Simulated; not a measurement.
**RhSb (zincblende): other levels of theory at one geometry**

The task here is to estimate one member of a computed series from the others.

Method: DFT at several levels, plane waves, PAW.

2 further runs of the same task are left out: 1 that didn't finish, 1 set aside as unsound or not needed. Runs told in other sessions of the task aren't counted.

### The system as given

The structure is cubic, space group F-43m (No. 216). Conventional cell: a = 5.904 Å, b = 5.904 Å, c = 5.904 Å, α = 90.00°, β = 90.00°, γ = 90.00°. Rh (site symmetry -43m) has 4 Sb at 2.56 Å in its first shell of neighbours. Sb (site symmetry -43m) is surrounded by 4 Rh at 2.56 Å.

Coordinates:

```xyz
2
Lattice="0.0000 2.9522 2.9522 2.9522 0.0000 2.9522 2.9522 2.9522 0.0000" Properties=species:S:1:pos:R:3 pbc="T T T"
Rh    0.0000    0.0000    0.0000
Sb    1.4761    1.4761    1.4761
```

This cell comes from an earlier session at PBE: 25.729 Å³/atom at -0.01 GPa, on a 12×12×12 mesh, no gap.

Levels to run: PBE+SOC; r²SCAN; PBEsol; LDA; HSE06. Hardware: 2 threads of Arm Neoverse V2, shared host.

Set-up of the first run:

Input file input.yaml:

```yaml
crystal:
  lattice:
    - [0.0, 2.9521858295, 2.9521858295]
    - [2.9521858295, 0.0, 2.9521858295]
    - [2.9521858295, 2.9521858295, 0.0]
  atoms:
    - { symbol: Rh, position: [0.0, 0.0, 0.0] }
    - { symbol: Sb, position: [0.25, 0.25, 0.25] }
basis:
  ecutwfc: 420
  ecutrho_ratio: 4
kpoints:
  mp_grid: { grid: [12, 12, 12] }
hamiltonian:
  xc: pbe
scf:
  occupations: { method: gaussian, width: 0.05 }
output:
  forces: true
  stress: true
  eigenvalues: true
  populations: true
  dos: { projected: true, de: 0.02 }
  write_density: true
  write_potential: true
  elf: true
  volumetric_format: npy
magnetization:
  noncollinear: true
  spin_orbit: true
```

Command:

```
> dft run input.yaml --threads 2 --pin off --max-ram 2662MiB --backend cpu --events-out ev --progress --plain --runs-dir out
```

Steps of the session up to this table: PBE+SOC; r²SCAN; PBEsol; LDA; HSE06.

One table of the session follows, with a row left open; its other results are not shown here.

| level | pressure (GPa) |
| --- | --- |
| PBE | 0.0 |
| LDA | -6.2 |
| PBEsol | -3.9 |
| PBE+SOC | ? |
| r²SCAN | -2.4 |
| HSE06 | -3.7 |

**Question.** Estimate the row for PBE+SOC.

The run gave: pressure (GPa): 0.1. In the column «pressure (GPa)» it is the highest.

The pressure runs from -6.2 GPa (LDA) to 0.1 GPa (PBE+SOC); a negative pressure means that level wants a smaller cell, a positive one a larger cell. Total energies of different levels have different zeros and can't be compared.

Caveats from the session: Warnings in the runs' records: filled band counts differ across k points, stress exchange threshold loose, stress scf threshold loose.

Wall times with 2 atoms in the input: LDA single point, 3.2 s; PBEsol single point, 3.4 s; r2SCAN single point, 8.6 s; PBE single point with spin-orbit coupling, 22 s; PBE single point, 23 s; HSE06 single point, 26 s. They ran on 2 threads of Arm Neoverse V2. This isn't a like-for-like benchmark. The machines were shared, and the program was a development build.
